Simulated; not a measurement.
Computed with an electronic-structure code, DFT PBE, scalar-relativistic, plane waves, PAW. Settings: cutoff 420 eV, Γ-centred meshes spaced at most about 0.3 Å⁻¹, and about 0.25 Å⁻¹ or finer for metals (2π included), Gaussian smearing. Cells run with spin keep no moment; the others have no spin polarisation.

All energies are static (0 K, no zero-point motion).

Question: Which of these relaxed structures of Ta₂SiO₃ is the lowest in energy?
A.

```xyz
6
Lattice="-1.4609 3.5402 3.5104 1.4609 -3.5402 3.5104 1.4609 3.5402 -3.5104" Properties=species:S:1:pos:R:3 pbc="T T T"
Ta    0.0000    1.5051    3.3115
Ta    1.4609    2.0351   -0.1990
Si    0.0000    0.0000    5.7444
O     0.0000    1.4808    1.1615
O     0.0000    5.5997    1.1615
O     1.4609    0.0000    2.8607
```

B.

```xyz
6
Lattice="6.5844 0.0000 0.0000 -3.2922 5.7022 0.0000 0.0000 0.0000 2.8787" Properties=species:S:1:pos:R:3 pbc="T T T"
Ta    0.0000    3.8015    1.4394
Ta    3.2922    1.9007    1.4394
Si    0.0000    0.0000    0.0000
O     3.2922    0.0000    1.4394
O    -1.6461    2.8511    1.4394
O     1.6461    2.8511    1.4394
```

C.

```xyz
6
Lattice="3.0348 0.0000 0.0000 0.0000 3.3767 4.1404 0.0000 -3.3767 4.1404" Properties=species:S:1:pos:R:3 pbc="T T T"
Ta    1.5174    0.0000    3.9018
Ta    0.0000    0.0000    0.2908
Si    0.0000    0.0000    5.9284
O     1.5174    2.1051    4.0136
O     1.5174   -2.1051    4.0136
O     0.0000    0.0000    2.3881
```

D.

```xyz
6
Lattice="2.4313 1.4037 4.8000 -2.4313 1.4037 4.8000 0.0000 -2.8074 4.8000" Properties=species:S:1:pos:R:3 pbc="T T T"
Ta    0.0000    0.0000   10.7448
Ta    0.0000    0.0000    3.6553
Si    0.0000    0.0000    0.0000
O    -1.2157    0.7019    2.4000
O     1.2157    0.7019    2.4000
O     0.0000   -1.4037    2.4000
```

Answer: A. The next of these, C, lies 112 meV/atom higher. Forms: A Imm2; C Amm2; B P6/mmm; D R-3m. All come from invented guesses. The lowest form computed isn't among them: it has space group P-1 (No. 2), 14.3 Å³/atom and lies 76 meV/atom below the best shown.

These runs have no spin–orbit coupling, which can matter for Ta. Cells relaxed within their symmetry can be saddle points. Some structure types and database cells were kept out of the candidates from the start, so a known form may be missing.
